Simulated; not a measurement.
input.yaml

```yaml
crystal:
  lattice:
    - [3.484153664, 0.0, 0.0]
    - [-1.742076832, 3.0173655837, 0.0]
    - [0.0, 0.0, 5.5867162136]
  atoms:
    - { symbol: Gd, position: [0.3333333333, 0.6666666667, 0.25], spin: 7.214 }
    - { symbol: Gd, position: [0.6666666667, 0.3333333333, 0.75], spin: 7.214 }
hamiltonian:
  xc: lda
  pseudopotentials:
    kind: paw
    paw:
      Gd: "pseudopotentials/Gd.paw"
basis:
  ecutwfc: 420
  fft_grid_basis: typed
kpoints:
  mp_grid: { grid: [10, 10, 6], shift: [0, 0, 0] }
magnetization:
  spin_polarized: true
scf:
  occupations: { method: cold, width: 1.0 }
  lower_state_search: "off"
output:
  stress: true
  write_density: true
  write_potential: true
  elf: true
  volumetric_format: npy
```

Terminal output

```
Warning: the record states the generating functional pbe (its physics header spells it `PBE`), which answers neither for hamiltonian.xc's functional nor for the lda family's — results may be inconsistent (PPs are generated against a specific XC)
band count auto-derived: 33, from the close of a first SCF at 31 (N_el = 36.0; filled up to band 18; 31 by the electrons, moments and atoms)
Engine: dft, aarch64-unknown-linux-gnu
Pseudopotentials: kind: paw
Pseudopotential: Gd, paw, valence charge 18, recommended cutoff 420 eV (normal) 
Functional definition: SPW92
  exchange = slater_x
  correlation = pw_c
Crystal: 2 atoms, lattice volume = 58.733 Å³
Basis set: ecut = 420 eV, 1117 PW (Γ)
Bands: 31, of which v1, the nominal top of the filled ones, is band 18 counted from 1 (17 counted from 0)
Symmetry: 24 space group operations
Space group: P63/mmc (ITA 194), of the structure as read, at distance tolerance 3.9e-5 Å
Magnetic group: BNS 194.263 (UNI 1493), of the structure as read, at distance tolerance 3.9e-5 Å
k-points: 56 of 600
Non-local potential: Gd, projectors of the file, l = 0: 3, l = 1: 2, l = 2: 2, l = 3: 3
PAW form: soft (Blöchl's): semilocal exchange-correlation on the pseudo side does not see the compensation charge
PAW frozen core: Gd, regenerated for the run's functional, and the local potential with it (the file was generated under x = pbe(κ = 0.804, μ = 0.2195149727645171), c = pbe(β = 0.06672455060314922))
PAW one-centre angular grid: Gd, 590 points (default); XC on 64 Gauss nodes
Initial density: superposition of atomic densities (chi_scale 0.1, normalization cell)
Starting moments: Σ|m| = 14.428 μB on 2 of 2 sites
Initial wavefunctions: pseudopotential atomic-orbital guess
Functional: x = slater, c = lda
iter 1 solved again at ethr=3.73e-4 eV; its pass at ethr=3.10e-3 eV (dr2=1.34e-1 eV) is discarded
SCF iter   1: F=—  HF=-18249.270619 eV  |F-HF|=—  |Δ(HF+E_count)|=         —  Δρ=2.93e-1 (↑2.80e-1 ↓2.93e-1)  dr2=1.33e-1  dr2_m=4.42e1  M=16.363 μB ∫|m|=16.363 μB  β_m=1.00  ethr=3.73e-4  ⟨swp⟩=1.0  Hψ=15898  notcnv=0
spin=Collinear: Kerker preconditioning applied to the charge; magnetization (m = ρ↑ − ρ↓) channel mixes plain (no charge-response kernel on spin).
SCF iter   2: F=—  HF=-18242.078108 eV  |F-HF|=—  |Δ(HF+E_count)|=    7.19e0  S|Δr|=    0.00e0  Δρ=2.53e-2 (↑2.53e-2 ↓1.54e-2)  dr2=6.39e-1  dr2_m=7.40e-2  M=15.340 μB ∫|m|=15.340 μB  β_m=0.30  ethr=3.70e-4  ⟨swp⟩=3.0  Hψ=7238  notcnv=0
SCF iter   3: F=—  HF=-18248.732329 eV  |F-HF|=—  |Δ(HF+E_count)|=    6.65e0  S|Δr|=    0.00e0  Δρ=2.94e-2 (↑2.67e-2 ↓2.94e-2)  dr2=1.59e0  dr2_m=1.94e-2  M=15.415 μB ∫|m|=15.415 μB  β_m=0.30  ethr=3.70e-4  ⟨swp⟩=2.0  Hψ=5914  notcnv=0
SCF iter   4: F=—  HF=-18251.237515 eV  |F-HF|=—  |Δ(HF+E_count)|=    2.51e0  S|Δr|=    0.00e0  Δρ=2.08e-2 (↑2.08e-2 ↓9.53e-3)  dr2=1.33e-1  dr2_m=1.15e-1  M=14.907 μB ∫|m|=14.907 μB  β_m=0.30  ethr=3.70e-4  ⟨swp⟩=2.0  Hψ=6332  notcnv=0
...
Starting moments: Σ|m| = 14.428 μB on 2 of 2 sites; this step starts from the density that it was given
iter 1 solved again at ethr=1.49e-8 eV; its pass at ethr=3.10e-3 eV (dr2=5.37e-6 eV) is discarded
SCF iter   1: F=—  HF=-18253.898360 eV  |F-HF|=—  |Δ(HF+E_count)|=         —  Δρ=7.33e-6 (↑2.18e-6 ↓7.33e-6)  dr2=3.19e-8  dr2_m=8.02e-9  M=14.431 μB ∫|m|=14.431 μB  β_m=0.30  ethr=1.49e-8  ⟨swp⟩=4.0  Hψ=25451  notcnv=0
spin=Collinear: Kerker preconditioning applied to the charge; magnetization (m = ρ↑ − ρ↓) channel mixes plain (no charge-response kernel on spin).
SCF iter   2: F=-18253.898360 eV  HF=-18253.898360 eV  |F-HF|=1.20e-10  |Δ(HF+E_count)|=   2.06e-7  S|Δr|=    0.00e0  Δρ=2.68e-6 (↑2.68e-6 ↓2.45e-6)  dr2=4.08e-9  dr2_m=2.59e-9  M=14.431 μB ∫|m|=14.431 μB  ethr=8.87e-11  ⟨swp⟩=8.9  Hψ=22929  notcnv=0
SCF 2 converged in 2 iterations: F = -18253.898360 eV  dr2 = 4.08e-9
this state was not tested for a lower state beside it, because cold or Methfessel-Paxton smearing, or corrected tetrahedra, fill the levels in a way that the test cannot read (fill_not_monotonic; see scf.lower_state_search)
SCF converged after 17 iterations (15 of them on 31 bands)
Magnetization: 14.4310 μB (25.2155 up, 10.7845 down)
Absolute magnetization: 14.4310 μB (∫|ρ↑−ρ↓|, with the PAW one-centre terms)
Spin contamination: 0.1109 ħ² per cell (⟨S²⟩ above its minimum at these occupations)
Per-site moments (μB) at R_I (Å): [(7.035688742942893, 1.4199405099379734), (7.035688742942893, 1.4199405099379734)]
Free energy (F): -18253.898360 eV
Harris-Foulkes:  -18253.898360 eV  (|F-HF|=1.20e-10)
Internal energy: -18253.324678 eV  (E = F + TS)
E sigma→0 (E₀):  -18253.707133 eV
Entropy (-TS):   -0.573682 eV (-286.841 meV/atom)
Fermi energy:    13.677823 eV
Step filling:    the computed levels leave a gap of 0.0000 eV = 0.0 smearing widths at the electron count; against every level under it full and every level over it empty, smearing changes F+E_penalty+E_count by -175.176 meV and its σ→0 estimate by +16.052 meV
--- Per-component energies (eV) ---
  E_band       = 10.369823
  E_kinetic    = 803.931851
  E_local      = -4009.997133  (includes V_loc(G=0)·N_el)
  E_nonlocal   = 607.503824
  E_hartree    = 1669.571167
  E_xc         = -460.025617
  E_vxc        = -501.732994  (∫ρ·V_xc dr)
  E_paw        = -12499.579102  (= ΣΔE_a)
  E_vpaw       = -228.475207  (= ΣTr[D̂ρ^β])
  E_aug_tail   = 0.000000  (compensation charges beyond the density's cutoff)
  E_ewald      = -4367.287735
  E_core_change = 2.558066  (= ΣΔE_core)
  E_smearing   = -0.573682  (= −TS)
  E_closure    = 0.000000  (closes the sum)
  Σ components = -18253.898360   (vs F -18253.898360, Δ=0.00e0)
--- Stress (GPa, compression-positive) ---
        1.491384       0.000000       0.000000
        0.000000       1.491384       0.000000
        0.000000       0.000000       1.579132
  P = ⅓ Tr σ = 1.5206 GPa (15.206 kbar)
--- Band table (eV; the first three rows and the last of 112) ---
  k-point 0 ↑: bands = ["-30.8704", "-30.7530", "-8.9671", "-8.0470", "-8.0470", "-7.8959", "-7.8959", "-7.8696", "8.6058", "9.8345", "9.8436", "9.8452", "9.9260", "9.9260", "9.9484", "9.9484", "9.9624", "9.9624", "9.9860", "10.0361", "10.0361", "10.0682", "10.0756", "11.1659", "15.2056", "15.2056", "15.3471", "15.4312", "15.9355", "15.9355", "16.6535", "16.6535", "19.0926"]
  k-point 1 ↑: bands = ["-30.8627", "-30.7610", "-8.8999", "-8.0370", "-8.0370", "-7.9506", "-7.9062", "-7.9062", "8.8320", "9.8188", "9.8374", "9.8678", "9.9084", "9.9084", "9.9449", "9.9449", "9.9762", "9.9762", "9.9794", "10.0480", "10.0480", "10.0687", "10.0751", "11.1352", "15.0603", "15.0993", "15.0993", "15.1661", "15.7632", "15.7632", "17.0020", "17.0020", "19.1645"]
  k-point 2 ↑: bands = ["-30.8414", "-30.7827", "-8.7123", "-8.1656", "-8.0096", "-8.0096", "-7.9341", "-7.9341", "9.4467", "9.8112", "9.8213", "9.8966", "9.8966", "9.9012", "9.9176", "9.9176", "9.9603", "10.0150", "10.0150", "10.0576", "10.0576", "10.0700", "10.0737", "10.8976", "14.4880", "14.7471", "15.0120", "15.0120", "15.4115", "15.4115", "17.7640", "17.7640", "19.0967"]
  k-point 55 ↓: bands = ["-27.8108", "-27.8108", "-6.6473", "-6.6473", "-6.3120", "-6.3120", "-5.8097", "-5.8097", "13.1745", "13.1745", "13.8327", "13.8327", "14.5051", "14.5051", "14.6443", "14.6443", "14.6924", "14.6924", "14.8251", "14.8251", "14.9271", "14.9271", "15.0195", "15.0195", "15.1867", "15.1867", "15.5922", "15.5922", "17.5710", "17.5710", "20.3658", "20.3658", "23.0586"]
```

Launched by

```sh
dft run input.yaml --threads 2 --pin off --max-ram 5120MiB --backend cpu --events-out ev --progress --plain --runs-dir out
```

On 2 threads of Arm Neoverse V1 (shared host) this took about 14 s of wall time and 27 s of CPU time, with 0.41 GiB at the peak.

The f occupation was not exhaustively searched.
